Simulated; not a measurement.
CaZn₂As₂: reading a single point

```xyz
5
Lattice="2.0609 3.5695 0.0000 -2.0609 3.5695 0.0000 0.0000 0.0000 6.9777" Properties=species:S:1:pos:R:3 pbc="T T T"
Zn   -0.0002    2.3798    4.4085
Zn    0.0002    4.7592    2.5692
As   -0.0002    2.3798    1.8184
As    0.0002    4.7592    5.1593
Ca    0.0000    0.0000    0.0000
```

Method: r2SCAN, no spin polarisation; PAW, plane waves to 500 eV, 7×7×4 Γ-centred mesh, fermi-dirac occupations (width 0.1 eV), atoms fixed.

Problem. Is it stable against the elements?

Solution. -0.80 eV an atom against the elements' usual phases (free molecules for gases, crystals otherwise, with no correction for O₂ or N₂), so it is bound against them; other compounds may still compete. Relaxing would lower it.

Problem. Metal or insulator? Give the gap.

Solution. The gap is 0.93 eV, direct at the points sampled.

Problem. Where is the largest force?

Solution. The largest is on As3 (and as large on other atoms): 0.09 eV/Å, components (0.00, 0.00, -0.09). It makes 108° with the line to a nearest neighbour, Zn2 at 2.50 Å.

Problem. What do density and ELF say about some of the short contacts?

Solution. Zn–As at 2.50 Å: least valence density 0.39 e/Å³ and ELF 0.38 there. Ca–As at 2.99 Å: least valence density 0.15 e/Å³ and ELF 0.11 there, a closed-shell (ionic or weak) contact. Ca–Zn at 3.50 Å: least valence density 0.07 e/Å³ and ELF 0.06 there. These are pseudo-fields; inside the PAW spheres they differ from the all-electron ones.

Problem. Is the cell too large or too small?

Solution. The pressure is 1.0 GPa (compression positive), so with the atoms held at these fractions the cell would first expand.

Origin: a known structure type with other elements, at an estimated volume, so it need not be a known compound.

Timing: the run behind this (5 atoms in its input) took 1.9 min (wall time) on one thread (processor not recorded). Launch command: `dft run input.yaml --threads 1 --pin off --max-ram 2560MiB --backend cpu --events-out ev --progress --plain --runs-dir out`. The program was a development build.
